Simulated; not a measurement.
Relaxed sheet of ZnSe (a trial structure of the antiPbO type), cell area A = 16.220 Å²:

```
CELL_PARAMETERS angstrom
4.02737 0.00000 0.00000
0.00000 4.02737 0.00000
0.00000 0.00000 30.00000
ATOMIC_POSITIONS crystal
Zn 0.00000 0.00000 0.50000
Zn 0.50000 0.50000 0.50000
Se 0.00000 0.50000 0.55044
Se 0.50000 0.00000 0.44956
```

Theory: DFT PBE+D3(BJ), scalar-relativistic, plane waves, PAW. Plane waves to 420 eV, a k mesh through Γ of 8×8×1 on the computed 4-atom cell and Gaussian smearing (0.02 eV); no spin polarisation. No periodic images along c.

Under biaxial strain, atoms relaxed, stress positive in compression; ΔE is the free energy at this smearing, of which the stress is the derivative:

```
strain (%)  σxx (N/m)  σyy (N/m)  ΔE (meV/cell) thickness (Å)
        -2      1.078      1.078          20.32          3.093
        +2     -0.900     -0.900          19.51          2.957
```

**Question.** Which in-plane elastic constants follow from the stresses?

**Answer.** With εxx = εyy = ε the tension along x is (C11 + C12)ε. The central difference gives C11 + C12 = (1.078 − (-0.900))/0.04 = 49.5 N/m and C22 + C12 = 49.5 N/m. The layer modulus for a change of area, (C11 + C22 + 2C12)/4, is 24.7 N/m.

**Question.** Do the energies agree?

**Answer.** The second difference [ΔE(−ε) + ΔE(+ε)]/(A·ε²) = (20.32 + 19.51) meV/(16.220 Å² × 0.0004) × 16.02 N/m per eV/Å² = 98.3 N/m should equal C11 + C22 + 2C12 = 98.9 N/m; they differ by 0.6 %, so the two routes agree. The stress in compression and in tension differ in size because of the third-order constants.

**Question.** The unstrained thickness between the outer atoms is 3.026 Å. How does it respond?

**Answer.** d ln t/dε = (2.957 − 3.093)/(3.026 × 0.04) = -1.12: the sheet thins as it is stretched, as its bonds turn towards the plane.

**Question.** The gap on the k mesh is 2.570 eV at −2 %, 2.329 eV unstrained and 2.099 eV at +2 %. What is its slope?

**Answer.** On the stretched side -115 meV a percent, on the compressed side -120 meV a percent.

Cost: 6 runs of about 6.8 core-minutes in all, on Arm Neoverse V2 (shared hosts).

The sheet yields to biaxial strain partly by changing its bond angles. Its thinning under tension is too small to keep the Zn–Se bonds at fixed length, so they stretch as well as tilt, though by a smaller fraction than the lattice. This sharing of the strain probably helps keep the layer modulus down to 24.7 N/m. The larger stress in compression is the usual anharmonic stiffening as repulsion between the atoms grows.

The gap falls steadily from 2.570 to 2.099 eV between the compressed and stretched sheets. In ZnSe the valence edge is mainly Se 4p and the conduction edge largely Zn 4s with antibonding Se character, so weaker overlap in longer bonds probably brings the edges together, with the changing angles also contributing. The direction of the shift is more trustworthy than the gap itself, which a semilocal functional normally underestimates. Equal strain along both axes doesn't separate C11 from C12, leaving the in-plane Poisson ratio and the uniaxial stiffness undetermined.
